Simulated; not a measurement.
# Thickness series of a NiSi2/ZnS/NiSi2 junction, part 4 of 5

How fast does the current through NiSi2/ZnS/NiSi2 fall with each added layer? Both electrodes are NiSi2 fluorite(111); the barrier is ZnS wurtzite(0001) (whole bilayers). In the first transport cell, after relaxation, the nearest pair of electrode and barrier is Si–S at 2.32 Å, along the normal, at the lower face and Si–Zn at 2.48 Å, along the normal, at the upper one. All share a net of side 3.84 Å, which strains the lower electrode by +0.0 % and the barrier by -0.3 %, against typed lattice constants near PBE's. The first steps treat the bulk electrodes alone.

PBE DFT, plane waves, PAW files (the session's first sound run).

So far, transmission at the Fermi level (a spin, zone mean): step 4 (the open system: T(E)) 0.0249.

## Step 5: Conductance, 54 atoms

Level of this step: PBE DFT, plane waves, PAW files; ballistic transmission by layer matching between semi-infinite leads.

The conductance needs T(E) within ten thermal energies of the Fermi level, on steps under 1.5 kT, and a finer mesh (24×24), since the current can rest on few wavevectors.

Input file input.yaml:

```yaml
crystal:
  lattice:
    - [3.84, 0.0, 0.0]
    - [-1.92, 3.3255375505, 0.0]
    - [0.0, 0.0, 73.3984923865]
  atoms:
    - { symbol: Si, position: [0.0, 0.0, 0.0953698063] }
    - { symbol: Si, position: [0.66666667, 0.33333333, 0.1166470453] }
    - { symbol: Ni, position: [0.0, 0.0, 0.1275534633] }
    - { symbol: Si, position: [0.33333333, 0.66666667, 0.1384598814] }
    - { symbol: Si, position: [0.0, 0.0, 0.1597371204] }
    - { symbol: Ni, position: [0.33333333, 0.66666667, 0.1706435384] }
    - { symbol: Si, position: [0.66666667, 0.33333333, 0.1815499565] }
    - { symbol: Si, position: [0.33333333, 0.66666667, 0.2028271955] }
    - { symbol: Ni, position: [0.66666667, 0.33333333, 0.2137336136] }
    - { symbol: Si, position: [0.0, 0.0, 0.2246400316] }
    - { symbol: Si, position: [0.66666667, 0.33333333, 0.2459172706] }
    - { symbol: Ni, position: [0.0, 0.0, 0.2568236887] }
    - { symbol: Si, position: [0.33333333, 0.66666667, 0.2677301067] }
    - { symbol: Si, position: [0.0, 0.0, 0.2890073457] }
    - { symbol: Ni, position: [0.33333333, 0.66666667, 0.2999137638] }
    - { symbol: Si, position: [0.66666667, 0.33333333, 0.3108201818] }
    - { symbol: Si, position: [0.33333333, 0.66666667, 0.3320974208] }
    - { symbol: Ni, position: [0.66666667, 0.33333333, 0.3430038389] }
    - { symbol: Si, position: [0.0, 0.0, 0.3539102569] }
    - { symbol: Si, position: [0.66666667, 0.33333333, 0.3751874959] }
    - { symbol: Ni, position: [0.0, 0.0, 0.386093914] }
    - { symbol: Si, position: [0.33333333, 0.66666667, 0.3970003321] }
    - { symbol: Si, position: [0.0, 0.0, 0.418277571] }
    - { symbol: Ni, position: [0.33333333, 0.66666667, 0.4291839891] }
    - { symbol: Si, position: [0.66666667, 0.33333333, 0.4407308066] }
    - { symbol: S, position: [0.66666667, 0.33333333, 0.4722946396] }
    - { symbol: Zn, position: [0.0, 0.0, 0.4835955674] }
    - { symbol: S, position: [0.0, 0.0, 0.5153620108] }
    - { symbol: Zn, position: [0.66666667, 0.33333333, 0.5269407468] }
    - { symbol: Si, position: [0.66666667, 0.33333333, 0.5606853045] }
    - { symbol: Ni, position: [0.0, 0.0, 0.5708160109] }
    - { symbol: Si, position: [0.33333333, 0.66666667, 0.581722429] }
    - { symbol: Si, position: [0.0, 0.0, 0.6029996679] }
    - { symbol: Ni, position: [0.33333333, 0.66666667, 0.613906086] }
    - { symbol: Si, position: [0.66666667, 0.33333333, 0.6248125041] }
    - { symbol: Si, position: [0.33333333, 0.66666667, 0.6460897431] }
    - { symbol: Ni, position: [0.66666667, 0.33333333, 0.6569961611] }
    - { symbol: Si, position: [0.0, 0.0, 0.6679025792] }
    - { symbol: Si, position: [0.66666667, 0.33333333, 0.6891798182] }
    - { symbol: Ni, position: [0.0, 0.0, 0.7000862362] }
    - { symbol: Si, position: [0.33333333, 0.66666667, 0.7109926543] }
    - { symbol: Si, position: [0.0, 0.0, 0.7322698933] }
    - { symbol: Ni, position: [0.33333333, 0.66666667, 0.7431763113] }
    - { symbol: Si, position: [0.66666667, 0.33333333, 0.7540827294] }
    - { symbol: Si, position: [0.33333333, 0.66666667, 0.7753599684] }
    - { symbol: Ni, position: [0.66666667, 0.33333333, 0.7862663864] }
    - { symbol: Si, position: [0.0, 0.0, 0.7971728045] }
    - { symbol: Si, position: [0.66666667, 0.33333333, 0.8184500435] }
    - { symbol: Ni, position: [0.0, 0.0, 0.8293564616] }
    - { symbol: Si, position: [0.33333333, 0.66666667, 0.8402628796] }
    - { symbol: Si, position: [0.0, 0.0, 0.8615401186] }
    - { symbol: Ni, position: [0.33333333, 0.66666667, 0.8724465367] }
    - { symbol: Si, position: [0.66666667, 0.33333333, 0.8833529547] }
    - { symbol: Si, position: [0.33333333, 0.66666667, 0.9046301937] }
kpoints:
  mp_grid: { grid: [8, 8, 1] }
scf:
  occupations: { method: fermi_dirac, width: 0.1 }
  max_iter: 150
hamiltonian:
  xc: pbe
output:
  transmission:
    kmesh: [24, 24]
    e_range: [-0.26, 0.27]
    de: 0.0375
    leads: [[10, 13], [40, 43]]
```

Started as:

```sh
$ dft run input.yaml --threads 8 --pin off --max-ram 24576MiB --backend cpu --events-out ev --progress --plain --runs-dir out
```

Numbers of over 12 decimals in the logs are rounded to 6 here.

The log of the run:

```text
[...]
Crystal: 54 atoms, lattice volume = 937.303 Å³
Basis set: ecut = 420 eV, 18269 PW (Γ)
Bands: 284, of which v1, the nominal top of the filled ones, is band 230 counted from 1 (229 counted from 0)
Symmetry: 6 space group operations
[...]
k-points: 10 of 64 (time reversal used)
[...]
SCF iter   1: F=—  HF=-123512.516918 eV  |F-HF|=—  |Δ(HF+E_count)|=         —  Δρ=1.55e-2  dr2=1.13e2  ethr=1.77e-3  ⟨swp⟩=9.0  Hψ=14408  notcnv=0  defer=113
[...]
SCF iter  11: F=-123512.025775 eV  HF=-123512.025775 eV  |F-HF|=1.21e-8  |Δ(HF+E_count)|=   1.57e-7  Δρ=1.51e-6  dr2=2.40e-8  ethr=2.17e-11  ⟨swp⟩=18.4  Hψ=12709  notcnv=0
SCF 1 converged in 11 iterations: F = -123512.025775 eV  dr2 = 2.40e-8
[...]
transmission: 310 of 2989 steps passed
transmission: 604 of 2989 steps passed
[...]
transmission: 2989 of 2989 steps passed
SCF converged after 11 iterations
Free energy (F): -123512.025775 eV
[...]
Internal energy: -123511.549051 eV  (E = F + TS)
E sigma→0 (E₀):  -123511.787413 eV
Entropy (-TS):   -0.476724 eV (-8.828 meV/atom)
Fermi energy:    8.780202 eV
[...]
--- Band table (eV; the first three rows and the last of 10) ---
  k-point 0: bands = [... 226 lower, 9.8499, 9.9166, 10.0069, 10.0069, 10.0279, 10.0279, 10.0468, 10.1762, ... 50 higher]
  k-point 1: bands = [... 226 lower, 9.4556, 9.5260, 9.5540, 9.5796, 9.6096, 9.6592, 9.6725, 9.7220, ... 50 higher]
  k-point 2: bands = [... 226 lower, 8.5819, 8.5849, 8.7126, 8.7386, 8.8684, 8.8960, 8.9142, 8.9949, ... 50 higher]
  k-point 9: bands = [... 226 lower, 7.4651, 7.4682, 7.5968, 7.7720, 8.0968, 8.1925, 8.1941, 9.1646, ... 50 higher]
--- Transmission ---
  basis      : 109 plane waves across, 49 finite elements along
  points     : 61, standing for a mesh of 24 x 24
  filling    : by the input's occupations and mesh, since the crystals that have channels conduct as metals do. If one of these is a semiconductor, that mesh has misplaced its level
[...]
filled         : 21.2 meV under the level at which it is neutral
    channels       : 1.060764e0 a spin
    conductance    : 6.3031e14 S/m² at 300 K; may be off by some 0.0 % by where its bands' edges are placed, 5.6 % from the k-mesh, 1.1 % from the distance to neutral
    slowest decay  : 0.0357 /Å at (0.2083, 0.1667)
[...]
filled         : 18.1 meV under the level at which it is neutral
    channels       : 1.060764e0 a spin
[...]
slowest decay  : 0.0376 /Å at (0.2083, 0.1667)
  junction   : crystal 0 to crystal 1, 20.43 to 52.97 Å
    transmission   : 2.349982e-2 a spin
    conductance    : 1.4728e13 S/m² at 300 K (1.7282e13 on every other point, 1.4567e13 on every other energy)
    error estimate : 1.1 % from the energy spacing and 1.9 % from band edges of the leads and from resonances (wavevectors taken as independent; lower de), 17.1 % from the k-mesh, 26.2 % from the steps of its leads' Hamiltonians or their offsets (lay more layers), 3.0 % from the distance to neutral
    resistance     : 6.6312e-2 Ω µm² beyond half of each lead's own
```

Run time: 3.9 min. Hardware: 8 threads of Arm Neoverse V1, shared host; peak memory 9.4 GiB; 27 min of CPU time.

Numbers from this step:

| Item | Value |
| --- | --- |
| transmission at the Fermi level (a spin, zone mean) | 0.02350 |
| channels of the lower lead | 1.061 |
| channels of the upper lead | 1.061 |
| ballistic conductance of the lower lead | 6.30e14 S/m² |
| ballistic conductance of the upper lead | 6.31e14 S/m² |
| junction conductance | 1.47e13 S/m² |
| error estimates by source, in the log's order | 1.1, 1.9, 17.1, 26.2, 3 % |
| resistance-area product beyond the leads | 0.06631 Ω um² |

One spin. Table of transmission, zone mean by energy, zero at the Fermi level:

| energy (eV) | transmission, zone mean |
| --- | --- |
| -0.260 | 0.0147 |
| -0.223 | 0.0179 |
| -0.185 | 0.0185 |
| -0.147 | 0.0232 |
| -0.110 | 0.0276 |
| -0.072 | 0.0268 |
| -0.035 | 0.0220 |
| 0.003 | 0.0235 |
| 0.040 | 0.0262 |
| 0.077 | 0.0264 |
| 0.115 | 0.0312 |
| 0.152 | 0.0334 |
| 0.190 | 0.0352 |
| 0.228 | 0.0437 |
| 0.265 | 0.0407 |

One spin. The open channels, zone mean by energy, zero at the Fermi level:

| energy (eV) | lower lead | upper lead |
| --- | --- | --- |
| -0.260 | 0.821 | 0.842 |
| -0.223 | 0.852 | 0.852 |
| -0.185 | 0.915 | 0.915 |
| -0.147 | 0.925 | 0.967 |
| -0.110 | 1.01 | 1.01 |
| -0.072 | 1.03 | 1.01 |
| -0.035 | 1.03 | 1.01 |
| 0.003 | 1.06 | 1.06 |
| 0.040 | 1.06 | 1.06 |
| 0.077 | 1.08 | 1.08 |
| 0.115 | 1.13 | 1.15 |
| 0.152 | 1.15 | 1.15 |
| 0.190 | 1.19 | 1.19 |
| 0.228 | 1.26 | 1.26 |
| 0.265 | 1.28 | 1.28 |

Transmission over k1 and k2. At 0.0025 eV from the Fermi level.

Ten even steps from '0' (0.000) to '9' (0.186):
```
000000000000000000000000
000030000030000000000000
000910000001900000000000
003110000000113000000000
000001100001100000000000
000001211011210000000000
000000146006410000000000
000000169505961000000000
000000005677650000000000
003000100778770010003000
000101165780087561101000
000911249670007694211900
000010116578008756110100
000030001007787700100030
000000000005677650000000
000000000016950596100000
000000000001460064100000
000000000001211011210000
000000000000110000110000
000000000031100000001130
000000000000910000001900
000000000000003000003000
000000000000000000000000
000000000000000000000000
```
Columns: k1 (b1) from -0.5 to 0.458; rows upwards: k2 (b2) from -0.5 to 0.458.

G = 1.5e13 S/m² (1/G = 0.0679 Ω µm²). The largest error estimate is 26 %, from the leads' potential steps. In the worse lead the potential repeats within 10 meV, which the program lets pass, though it still puts 26 % of error on the junction's conductance through them. By hand, Landauer's formula with T at one energy: G = (e²/h) ΣT / A = 3.874e-5 S × 0.0470 / 12.77 Å² = 1.4e13 S/m², with T summed over both spins. The printed value averages T over the Fermi window and is 1.0 times this.

## Step 6: Conductance on a fine mesh, atomic planes in the barrier 8, gap between the electrodes 15.13 Å

System of this step: NiSi2/ZnS/NiSi2. The cell holds 58 atoms: 34 Si, 16 Ni, 4 S and 4 Zn. Cell: a = 3.840 Å, b = 3.840 Å, c = 79.726 Å, α = 90.0°, β = 90.0°, γ = 120.0°. Regions: left electrode, 25 atoms (17 Si and 8 Ni); barrier, 8 atoms (4 S and 4 Zn); right electrode, 25 atoms (17 Si and 8 Ni). Vacuum lies along c.

Barrier layers are added or taken out in the middle, and the relaxed faces stay.

Input file input.yaml:

```yaml
crystal:
  lattice:
    - [3.84, 0.0, 0.0]
    - [-1.92, 3.3255375505, 0.0]
    - [0.0, 0.0, 79.7261720245]
  atoms:
    - { symbol: Si, position: [0.0, 0.0, 0.087800528] }
    - { symbol: Si, position: [0.66666667, 0.33333333, 0.1073890423] }
    - { symbol: Ni, position: [0.0, 0.0, 0.1174298435] }
    - { symbol: Si, position: [0.33333333, 0.66666667, 0.1274706447] }
    - { symbol: Si, position: [0.0, 0.0, 0.1470591591] }
    - { symbol: Ni, position: [0.33333333, 0.66666667, 0.1570999603] }
    - { symbol: Si, position: [0.66666667, 0.33333333, 0.1671407615] }
    - { symbol: Si, position: [0.33333333, 0.66666667, 0.1867292758] }
    - { symbol: Ni, position: [0.66666667, 0.33333333, 0.196770077] }
    - { symbol: Si, position: [0.0, 0.0, 0.2068108782] }
    - { symbol: Si, position: [0.66666667, 0.33333333, 0.2263993925] }
    - { symbol: Ni, position: [0.0, 0.0, 0.2364401937] }
    - { symbol: Si, position: [0.33333333, 0.66666667, 0.2464809949] }
    - { symbol: Si, position: [0.0, 0.0, 0.2660695092] }
    - { symbol: Ni, position: [0.33333333, 0.66666667, 0.2761103104] }
    - { symbol: Si, position: [0.66666667, 0.33333333, 0.2861511116] }
    - { symbol: Si, position: [0.33333333, 0.66666667, 0.305739626] }
    - { symbol: Ni, position: [0.66666667, 0.33333333, 0.3157804272] }
    - { symbol: Si, position: [0.0, 0.0, 0.3258212283] }
    - { symbol: Si, position: [0.66666667, 0.33333333, 0.3454097427] }
    - { symbol: Ni, position: [0.0, 0.0, 0.3554505439] }
    - { symbol: Si, position: [0.33333333, 0.66666667, 0.3654913451] }
    - { symbol: Si, position: [0.0, 0.0, 0.3850798594] }
    - { symbol: Ni, position: [0.33333333, 0.66666667, 0.3951206606] }
    - { symbol: Si, position: [0.66666667, 0.33333333, 0.4057510342] }
    - { symbol: S, position: [0.66666667, 0.33333333, 0.4348097197] }
    - { symbol: Zn, position: [0.0, 0.0, 0.4452137193] }
    - { symbol: S, position: [0.0, 0.0, 0.4744589345] }
    - { symbol: Zn, position: [0.66666667, 0.33333333, 0.4851186932] }
    - { symbol: S, position: [0.66666667, 0.33333333, 0.5141773788] }
    - { symbol: Zn, position: [0.0, 0.0, 0.5245813783] }
    - { symbol: S, position: [0.0, 0.0, 0.5538265935] }
    - { symbol: Zn, position: [0.66666667, 0.33333333, 0.5644863523] }
    - { symbol: Si, position: [0.66666667, 0.33333333, 0.5955526834] }
    - { symbol: Ni, position: [0.0, 0.0, 0.6048793394] }
    - { symbol: Si, position: [0.33333333, 0.66666667, 0.6149201406] }
    - { symbol: Si, position: [0.0, 0.0, 0.6345086549] }
    - { symbol: Ni, position: [0.33333333, 0.66666667, 0.6445494561] }
    - { symbol: Si, position: [0.66666667, 0.33333333, 0.6545902573] }
    - { symbol: Si, position: [0.33333333, 0.66666667, 0.6741787717] }
    - { symbol: Ni, position: [0.66666667, 0.33333333, 0.6842195728] }
    - { symbol: Si, position: [0.0, 0.0, 0.694260374] }
    - { symbol: Si, position: [0.66666667, 0.33333333, 0.7138488884] }
    - { symbol: Ni, position: [0.0, 0.0, 0.7238896896] }
    - { symbol: Si, position: [0.33333333, 0.66666667, 0.7339304908] }
    - { symbol: Si, position: [0.0, 0.0, 0.7535190051] }
    - { symbol: Ni, position: [0.33333333, 0.66666667, 0.7635598063] }
    - { symbol: Si, position: [0.66666667, 0.33333333, 0.7736006075] }
    - { symbol: Si, position: [0.33333333, 0.66666667, 0.7931891218] }
    - { symbol: Ni, position: [0.66666667, 0.33333333, 0.803229923] }
    - { symbol: Si, position: [0.0, 0.0, 0.8132707242] }
    - { symbol: Si, position: [0.66666667, 0.33333333, 0.8328592385] }
    - { symbol: Ni, position: [0.0, 0.0, 0.8429000397] }
    - { symbol: Si, position: [0.33333333, 0.66666667, 0.8529408409] }
    - { symbol: Si, position: [0.0, 0.0, 0.8725293553] }
    - { symbol: Ni, position: [0.33333333, 0.66666667, 0.8825701565] }
    - { symbol: Si, position: [0.66666667, 0.33333333, 0.8926109577] }
    - { symbol: Si, position: [0.33333333, 0.66666667, 0.912199472] }
kpoints:
  mp_grid: { grid: [8, 8, 1] }
scf:
  occupations: { method: fermi_dirac, width: 0.1 }
  max_iter: 150
hamiltonian:
  xc: pbe
output:
  transmission:
    kmesh: [24, 24]
    e_range: [-0.26, 0.27]
    de: 0.0375
    leads: [[10, 13], [44, 47]]
```

The log of the run:

```text
[...]
Crystal: 58 atoms, lattice volume = 1018.108 Å³
Basis set: ecut = 420 eV, 19863 PW (Γ)
Bands: 306, of which v1, the nominal top of the filled ones, is band 248 counted from 1 (247 counted from 0)
Symmetry: 6 space group operations
[...]
k-points: 10 of 64 (time reversal used)
[...]
SCF iter   1: F=—  HF=-131957.909344 eV  |F-HF|=—  |Δ(HF+E_count)|=         —  Δρ=1.47e-2  dr2=1.22e2  ethr=1.77e-3  ⟨swp⟩=9.3  Hψ=15898  notcnv=0  defer=116
[...]
SCF iter  12: F=-131957.446477 eV  HF=-131957.446477 eV  |F-HF|=5.70e-9  |Δ(HF+E_count)|=   5.44e-8  Δρ=7.57e-7  dr2=1.23e-8  ethr=2.02e-11  ⟨swp⟩=18.8  Hψ=12950  notcnv=0
SCF 1 converged in 12 iterations: F = -131957.446477 eV  dr2 = 1.23e-8
[...]
transmission: 368 of 3660 steps passed
transmission: 736 of 3660 steps passed
[...]
transmission: 3660 of 3660 steps passed
SCF converged after 12 iterations
Free energy (F): -131957.446477 eV
[...]
Internal energy: -131956.968680 eV  (E = F + TS)
E sigma→0 (E₀):  -131957.207579 eV
Entropy (-TS):   -0.477796 eV (-8.238 meV/atom)
Fermi energy:    8.636045 eV
[...]
--- Band table (eV; the first three rows and the last of 10) ---
  k-point 0: bands = [... 244 lower, 9.6978, 9.7241, 9.8633, 9.8633, 9.8649, 9.8782, 9.8782, 9.9529, ... 54 higher]
  k-point 1: bands = [... 244 lower, 9.3163, 9.3767, 9.4068, 9.4365, 9.4575, 9.5111, 9.5233, 9.5687, ... 54 higher]
  k-point 2: bands = [... 244 lower, 8.4294, 8.4343, 8.5689, 8.5902, 8.7255, 8.7564, 8.7586, 8.8444, ... 54 higher]
  k-point 9: bands = [... 244 lower, 7.3207, 7.3234, 7.4873, 7.5844, 7.9784, 8.0481, 8.0495, 9.0169, ... 54 higher]
--- Transmission ---
  basis      : 109 plane waves across, 60 finite elements along
  points     : 61, standing for a mesh of 24 x 24
[...]
filled         : 20.6 meV under the level at which it is neutral
    channels       : 1.060764e0 a spin
[...]
slowest decay  : 0.0361 /Å at (0.2083, 0.1667)
[...]
filled         : 17.9 meV under the level at which it is neutral
    channels       : 1.039931e0 a spin
[...]
slowest decay  : 0.0378 /Å at (0.2083, 0.1667)
  junction   : crystal 0 to crystal 1, 20.43 to 59.29 Å
    transmission   : 9.697364e-4 a spin
[...]
resistance     : 1.5030e0 Ω µm² beyond half of each lead's own
```

Elapsed: 5.7 min, on 8 threads; peak memory 10 GiB; 39 min of CPU time.

Numbers from this step:

- free energy: -131957.4465 eV
- Fermi energy: 8.636 eV
- transmission at the Fermi level (a spin, zone mean): 9.70e-4
- channels of the upper lead: 1.040
- potential step in the lower lead: 10.1 meV
- potential step in the upper lead: 10.2 meV
- junction conductance: 6.65e11 S/m²
- error estimates by source, in the log's order: 1, 0.9, 23.4, 30.9, 3.1 %
- resistance-area product beyond the leads: 1.503 Ω um²

One spin. Transmission, zone mean against energy, zero at the Fermi level:

| energy (eV) | transmission, zone mean |
| --- | --- |
| -0.260 | 6.7e-4 |
| -0.223 | 6.4e-4 |
| -0.185 | 0.00106 |
| -0.147 | 8.8e-4 |
| -0.110 | 0.00114 |
| -0.072 | 0.00111 |
| -0.035 | 0.00118 |
| 0.003 | 9.7e-4 |
| 0.040 | 0.00117 |
| 0.077 | 0.00129 |
| 0.115 | 0.00135 |
| 0.152 | 0.00168 |
| 0.190 | 0.00191 |
| 0.228 | 0.00285 |
| 0.265 | 0.00293 |

One spin. Open channels, zone mean against energy, zero at the Fermi level:

| energy (eV) | lower lead | upper lead |
| --- | --- | --- |
| -0.260 | 0.842 | 0.842 |
| -0.223 | 0.852 | 0.852 |
| -0.185 | 0.915 | 0.915 |
| -0.147 | 0.967 | 0.967 |
| -0.110 | 1.01 | 1.01 |
| -0.072 | 1.01 | 1.01 |
| -0.035 | 1.01 | 1.01 |
| 0.003 | 1.06 | 1.04 |
| 0.040 | 1.06 | 1.06 |
| 0.077 | 1.08 | 1.08 |
| 0.115 | 1.15 | 1.15 |
| 0.152 | 1.15 | 1.15 |
| 0.190 | 1.19 | 1.19 |
| 0.228 | 1.26 | 1.26 |
| 0.265 | 1.28 | 1.28 |

Transmission over k1 and k2. At 0.0025 eV from the Fermi level; zeros and values more than six decades under the largest are shown at that floor.

log10 of the mean of each cell; the least values stand at a floor. Values, 12 rows by 16 columns:
```
-4.5 -3.6 -2.7 -3.5 -7.8 -7.8 -3.4 -2.7 -3.7 -4.6 -6.0 -6.7 -7.8 -7.8 -6.3 -6.1
-4.1 -2.7 -2.6 -3.7 -3.7 -3.7 -3.7 -3.5 -2.5 -2.9 -4.0 -6.6 -7.8 -7.8 -7.8 -6.6
-7.8 -4.6 -4.0 -3.6 -3.5 -3.7 -3.8 -3.5 -3.7 -3.6 -4.6 -7.8 -7.8 -7.8 -7.8 -7.8
-6.6 -7.8 -3.9 -3.5 -3.4 -2.6 -3.0 -2.8 -2.7 -3.4 -3.5 -4.2 -7.8 -6.6 -6.5 -6.5
-4.1 -3.2 -3.8 -3.5 -4.5 -2.9 -2.1 -1.9 -2.1 -2.7 -4.1 -3.5 -3.8 -3.2 -4.1 -5.5
-4.5 -2.8 -2.6 -3.6 -3.3 -2.5 -2.0 -2.3 -2.6 -2.0 -2.4 -2.9 -3.6 -3.4 -2.4 -3.9
-5.0 -4.4 -2.7 -3.4 -3.4 -3.3 -2.6 -2.0 -2.2 -1.9 -2.2 -3.0 -3.6 -3.5 -2.9 -3.0
-5.3 -6.0 -4.3 -4.2 -4.2 -3.5 -3.9 -2.8 -2.3 -2.3 -2.4 -2.8 -3.9 -3.4 -4.8 -4.0
-7.8 -7.8 -7.8 -7.8 -7.8 -7.8 -3.6 -3.5 -3.3 -3.5 -3.6 -3.3 -3.5 -3.4 -5.7 -7.8
-6.6 -7.8 -7.8 -7.8 -7.8 -6.6 -3.4 -3.3 -3.6 -3.5 -3.5 -3.4 -3.5 -3.7 -3.3 -3.5
-5.1 -6.3 -7.8 -7.8 -7.8 -6.4 -4.4 -2.8 -2.5 -2.9 -4.6 -7.8 -4.6 -3.2 -2.3 -3.0
-5.0 -5.2 -5.4 -6.9 -7.8 -6.3 -5.2 -5.0 -4.4 -4.0 -4.0 -6.9 -7.8 -4.0 -4.0 -4.4
```
Columns: k1 (b1) from -0.5 to 0.458; rows upwards: k2 (b2) from -0.5 to 0.458.

G = 6.6e11 S/m² (1/G = 1.50 Ω µm²), 0.045 times the step before of this kind. The largest error estimate is 31 %, from the leads' potential steps. In the worse lead the potential repeats within 10 meV, which the program lets pass, though it still puts 31 % of error on the junction's conductance through them.

(Continued in part 5 of 5.)

[Logs are printed without paths, hosts, clocks, repeated set-up lines and the standing remarks that a program may print on its own settings, such as how far it seeks lower states.]

[Hosts, paths, dates, database ids (printed as entryN), source tags and the programs' standing remarks are cut or masked in the printed files.]
